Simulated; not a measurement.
All numbers below come from DFT PBE, scalar-relativistic, plane waves, PAW. All cells share a 420 eV cutoff and Γ-centred k meshes spaced at most about 0.3 Å⁻¹ (about 0.25 or finer for metals, 2π included). No spin polarisation in the final relaxations.

All energies are static (0 K, no zero-point motion).

Two forms of Sn2PbS3 were relaxed alike.

A.

```
CELL_PARAMETERS angstrom
-2.08863 2.08863 8.86024
2.08863 -2.08863 8.86024
2.08863 2.08863 -8.86024
ATOMIC_POSITIONS crystal
Sn 0.83214 0.83214 0.00000
Sn 0.16786 0.16786 0.00000
Pb 0.50000 0.50000 0.00000
S 0.67010 0.67010 0.00000
S 0.00000 0.00000 0.00000
S 0.32990 0.32990 0.00000
```

B.

```
CELL_PARAMETERS angstrom
3.61488 -6.25371 0.00000
3.61488 6.25371 0.00000
-2.37739 0.00000 3.47150
ATOMIC_POSITIONS crystal
Sn 0.99652 0.32755 0.97043
Sn 0.32755 0.99652 0.97043
Pb 0.65470 0.65470 0.95332
S 0.44923 0.79104 0.39505
S 0.14777 0.14777 0.41613
S 0.79104 0.44923 0.39505
```

Question: Which would you expect to be lower, and how large is the difference?

Answer: They are level within the accuracy (3 meV/atom apart, with B the lower in these runs). A has Sn and Pb ordered on rock salt sites, space group I4/mmm (No. 139), 25.8 Å³/atom and a gap of 0.16 eV on its mesh; B has Sn and Pb ordered on rock salt sites, space group Cm (No. 8), 26.2 Å³/atom and a gap of 0.05 eV. In A, around Sn lie 6 S at 2.87–2.97 Å; Pb is surrounded by 6 S at 2.95–3.01 Å; S on a site of symmetry 4mm is surrounded by 5 Sn at 2.87–2.95 Å and 1 Pb at 3.01 Å; 1 more site not described. In B, Sn has 3 S at 2.73–2.84 Å and 3 S at 3.05–3.24 Å; Pb is surrounded by 6 S at 2.93–3.08 Å; S on a site of symmetry 1 has 2 Sn at 2.73–2.84 Å, 2 Pb at 2.93–3.08 Å, 1 Sn at 3.05 Å and 1 Sn at 3.24 Å; 1 more site not described. Both come from invented guesses.

These runs have no spin–orbit coupling, which can matter for Pb. Kohn–Sham gaps at this level usually fall short of measured ones. The missing spin–orbit coupling can work the other way here. Cells relaxed within their symmetry can be saddle points.

Time and hardware: of two of the runs behind this (PBE cell relaxation; inputs of 6 atoms), the shorter took 8.6 min of wall time and the longer 12 min, on one thread of Intel Xeon at 2.5 GHz (Skylake/Cascade Lake). Launch command: `dft run input.yaml --threads 1 --pin off --max-ram 2560MiB --backend cpu --events-out ev --progress --plain --runs-dir out`. The hosts were shared, so the times are rough. The program was a development build.
